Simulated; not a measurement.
input.yaml

```yaml
crystal:
  lattice:
    - [0.0, 2.7071406684, 2.7071406684]
    - [2.7071406684, 0.0, 2.7071406684]
    - [2.7071406684, 2.7071406684, 0.0]
  atoms:
    - { symbol: Ru, position: [0.125, 0.125, 0.125] }
    - { symbol: Ru, position: [0.875, 0.875, 0.875] }
hamiltonian:
  xc: r2scan
  pseudopotentials:
    kind: paw
    paw:
      Ru: "pseudopotentials/Ru.paw"
basis:
  ecutwfc: 500
  fft_grid_basis: typed
kpoints:
  mp_grid: { grid: [11, 11, 11], shift: [0, 0, 0] }
magnetization:
  spin_polarized: false
scf:
  occupations: { method: fermi_dirac, width: 0.1 }
  lower_state_search: "off"
output:
  stress: true
```

and its output:

```
Engine: dft, x86_64-unknown-linux-gnu
Pseudopotentials: kind: paw
Pseudopotential: Ru, paw, valence charge 16, recommended cutoff 500 eV (meta_gga) 
Functional definition: r2SCAN
  parameter k0 = 0.174
  parameter k1 = 0.065
  parameter a1 = 4.9479
  exchange = r2scan_x(k0 = k0, k1 = k1, a1 = a1)
  correlation = r2scan_c
Crystal: 2 atoms, lattice volume = 39.679 Å³
Basis set: ecut = 500 eV, 965 PW (Γ), exchange–correlation on 120×120×120 points (64 copies of the dense FFT grid, shifted against one another)
Bands: 20, of which v1, the nominal top of the filled ones, is band 16 counted from 1 (15 counted from 0)
Symmetry: 48 space group operations
Space group: Fd-3m (ITA 227), of the structure as read, at distance tolerance 3.4e-5 Å
k-points: 56 of 1331
Non-local potential: Ru, projectors of the file, l = 0: 3, l = 1: 2, l = 2: 2, l = 3: 1
PAW form: soft (Blöchl's): semilocal exchange-correlation on the pseudo side does not see the compensation charge
PAW frozen core: Ru, regenerated for the run's functional (the file was generated under x = pbe(κ = 0.804, μ = 0.2195149727645171), c = pbe(β = 0.06672455060314922))
PAW one-centre angular grid: Ru, 590 points (default); XC on 160 Gauss nodes
Initial density: superposition of atomic densities (neutral atoms: chi_scale 0, normalization atom), corrected by the library's trained network
Initial wavefunctions: pseudopotential atomic-orbital guess
Functional: x = r2scan, c = r2scan; τ floored in thin density (d = 2e-4 eV/Å³)
SCF iter   1: F=-11779.104825 eV  HF=-11779.107327 eV  |F-HF|=2.50e-3  |Δ(HF+E_count)|=         —  Δρ=1.02e-2  dr2=2.92e-2  dr2_τ=2.66e-2  ethr=1.77e-3  ⟨swp⟩=5.2  Hψ=4952  notcnv=0
SCF iter   2: F=-11779.111204 eV  HF=-11779.114357 eV  |F-HF|=3.15e-3  |Δ(HF+E_count)|=   7.03e-3  Δρ=6.15e-3  dr2=1.13e-2  dr2_τ=5.35e-4  ethr=9.13e-5  ⟨swp⟩=2.0  Hψ=2223  notcnv=0
SCF iter   3: F=-11779.113807 eV  HF=-11779.113738 eV  |F-HF|=6.92e-5  |Δ(HF+E_count)|=   6.19e-4  Δρ=9.69e-4  dr2=3.73e-4  dr2_τ=9.94e-5  ethr=3.52e-5  ⟨swp⟩=2.0  Hψ=1943  notcnv=0
SCF iter   4: F=-11779.113819 eV  HF=-11779.113810 eV  |F-HF|=8.55e-6  |Δ(HF+E_count)|=   7.26e-5  Δρ=3.34e-4  dr2=7.50e-5  dr2_τ=4.68e-6  ethr=1.17e-6  ⟨swp⟩=1.8  Hψ=1475  notcnv=0
SCF iter   5: F=-11779.113834 eV  HF=-11779.113833 eV  |F-HF|=1.72e-6  |Δ(HF+E_count)|=   2.23e-5  Δρ=1.29e-4  dr2=4.81e-6  dr2_τ=2.90e-7  ethr=2.34e-7  ⟨swp⟩=2.0  Hψ=1582  notcnv=0
SCF iter   6: F=-11779.113835 eV  HF=-11779.113835 eV  |F-HF|=1.01e-8  |Δ(HF+E_count)|=   2.89e-6  Δρ=3.58e-5  dr2=4.65e-7  dr2_τ=5.83e-8  ethr=1.50e-8  ⟨swp⟩=2.6  Hψ=2085  notcnv=0
SCF iter   7: F=-11779.113836 eV  HF=-11779.113836 eV  |F-HF|=1.41e-8  |Δ(HF+E_count)|=   1.54e-7  Δρ=5.50e-6  dr2=6.07e-9  dr2_τ=6.45e-10  ethr=3.13e-10  ⟨swp⟩=4.6  Hψ=3992  notcnv=0
SCF 1 converged in 7 iterations: F = -11779.113836 eV  dr2 = 6.07e-9
SCF converged after 7 iterations
Free energy (F): -11779.113836 eV
Harris-Foulkes:  -11779.113836 eV  (|F-HF|=1.41e-8)
Internal energy: -11779.056358 eV  (E = F + TS)
E sigma→0 (E₀):  -11779.085097 eV
Entropy (-TS):   -0.057478 eV (-28.739 meV/atom)
Fermi energy:    14.545147 eV
--- Per-component energies (eV) ---
  E_band       = -409.566962
  E_kinetic    = 1030.492223
  E_local      = -3834.206047  (includes V_loc(G=0)·N_el)
  E_nonlocal   = 690.439721
  E_hartree    = 1328.463939
  E_xc         = -365.845199
  E_vxc        = -529.793069  (∫ρ·V_xc dr)
  E_paw        = -6960.181989  (= ΣΔE_a)
  E_vpaw       = -460.839382  (= ΣTr[D̂ρ^β])
  E_aug_tail   = 0.000169  (compensation charges beyond the density's cutoff)
  E_vtau       = 37.413335  (kinetic-family band-sum trace: ∫τ·v_τ [+ j·A + Jᵃ·Aᵃ] dr)
  E_ewald      = -3667.597264
  E_core_change = -0.621911  (= ΣΔE_core)
  E_smearing   = -0.057478  (= −TS)
  E_closure    = -0.000000  (closes the sum)
  Σ components = -11779.113836   (vs F -11779.113836, Δ=0.00e0)
--- Stress (GPa, compression-positive) ---
        0.033120      -0.000000      -0.000000
        0.000000       0.033120      -0.000000
        0.000000       0.000000       0.033120
  P = ⅓ Tr σ = 0.0331 GPa (0.331 kbar)
```

Command:

```sh
dft run input.yaml --threads 1 --pin off --max-ram 3584MiB --backend cpu --events-out ev --progress --plain --runs-dir out
```

On 1 thread of Intel(R) Xeon(R) Platinum 8259CL CPU @ 2.50GHz (Skylake/Cascade Lake) (shared host) this took about 8.9 s of wall time and 8.9 s of CPU time.
